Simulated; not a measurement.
A free-standing 1T monolayer of ZrS2, relaxed with r2SCAN: 5 runs in a plane-wave code, each a calculation of independent-particle optics. The sheet's in-plane cell has a = 3.693 Å, b = 3.693 Å (γ = 120.0°), and its outermost atoms lie 2.87 Å apart along the normal. Around Zr lie 6 S at 2.57 Å; around S lie 3 Zr at 2.57 Å. Spin-unpolarised throughout. Whether this structure exists isn't addressed.

```
Zr S
1.0
     3.69273    0.00000    0.00000
    -1.84637    3.19800    0.00000
     0.00000    0.00000   30.43694
Zr S
1 2
Direct
  0.00000 0.00000 0.29569
  0.33333 0.66667 0.34284
  0.66667 0.33333 0.24854
```
Two periodic directions, a and b.

On meshes this coarse, single peaks can be features of the mesh. No local fields, no excitons; the zone sum runs over the cells of the mesh, and ε∞ includes the bands left out of the spectrum. Up to four peaks are listed, those above 15 % of the tallest and inside the complete range; the four can differ from row to row. Rows marked drawn have settings drawn at random (some not listed).

```json
{"functional": "r2SCAN", "k mesh": "6×6×1", "broadening (eV)": "0.1", "scissors (eV)": "0.00", "range (eV)": "0–13", "settings": "chosen", "direct gap on the mesh before scissors (eV)": "2.03", "ε∞ xx": "2.66", "ε∞ yy": "2.66", "ε∞ zz": "1.99", "complete up to (eV)": "13.0", "tallest peaks of mean ε₂ (eV)": "2.75 5.35 5.80 6.00"}
{"functional": "PBE", "k mesh": "6×6×1", "broadening (eV)": "0.1", "scissors (eV)": "0.91 (to HSE06)", "range (eV)": "0–13", "settings": "chosen", "direct gap on the mesh before scissors (eV)": "1.69", "ε∞ xx": "2.60", "ε∞ yy": "2.60", "ε∞ zz": "1.95", "complete up to (eV)": "13.0", "tallest peaks of mean ε₂ (eV)": "3.30 5.85 6.35 6.50"}
{"functional": "PBEsol", "k mesh": "6×6×1", "broadening (eV)": "0.4", "scissors (eV)": "0.00", "range (eV)": "0–10", "settings": "drawn", "direct gap on the mesh before scissors (eV)": "1.63", "ε∞ xx": "3.13", "ε∞ yy": "3.13", "ε∞ zz": "2.14", "complete up to (eV)": "10.0", "tallest peaks of mean ε₂ (eV)": "2.35 5.45 9.10"}
{"functional": "PBE", "k mesh": "6×6×1", "broadening (eV)": "0.4", "scissors (eV)": "0.00", "range (eV)": "0–6", "settings": "drawn", "direct gap on the mesh before scissors (eV)": "1.69", "ε∞ xx": "3.18", "ε∞ yy": "3.18", "ε∞ zz": "2.16", "complete up to (eV)": "6.0", "tallest peaks of mean ε₂ (eV)": "2.45 5.50"}
```

**Question.** Estimate from these rows what the further settings give.

| functional | k mesh | broadening (eV) | scissors (eV) | range (eV) | settings |
| --- | --- | --- | --- | --- | --- |
| PBE | 6×6×1 | 0.1 | 0.00 | 0–13 | chosen |

**Answer.**
```json
{"functional": "PBE", "k mesh": "6×6×1", "broadening (eV)": "0.1", "scissors (eV)": "0.00", "range (eV)": "0–13", "settings": "chosen", "direct gap on the mesh before scissors (eV)": "1.69", "ε∞ xx": "3.02", "ε∞ yy": "3.02", "ε∞ zz": "2.12", "complete up to (eV)": "13.0", "tallest peaks of mean ε₂ (eV)": "2.40 4.95 5.45 5.60"}
```

A sheet's ε refers to the whole height of the cell: ε − 1 falls as one over that height, zz lacks the depolarisation, and means are over the plane.

The fundamental gap is indirect (1.25 eV with PBE on 6×6×1); the table holds the direct one.

Timing: 5 timed runs behind this (inputs of 3 atoms) took 13 to 44 s of wall time each (median 17 s), on 4 threads of Arm Neoverse N1. Launch command: `dft run input.yaml --threads 4 --pin off --max-ram 5529MiB --backend cpu --events-out ev --progress --plain --runs-dir out`. The hosts were shared, and the program was a development build.
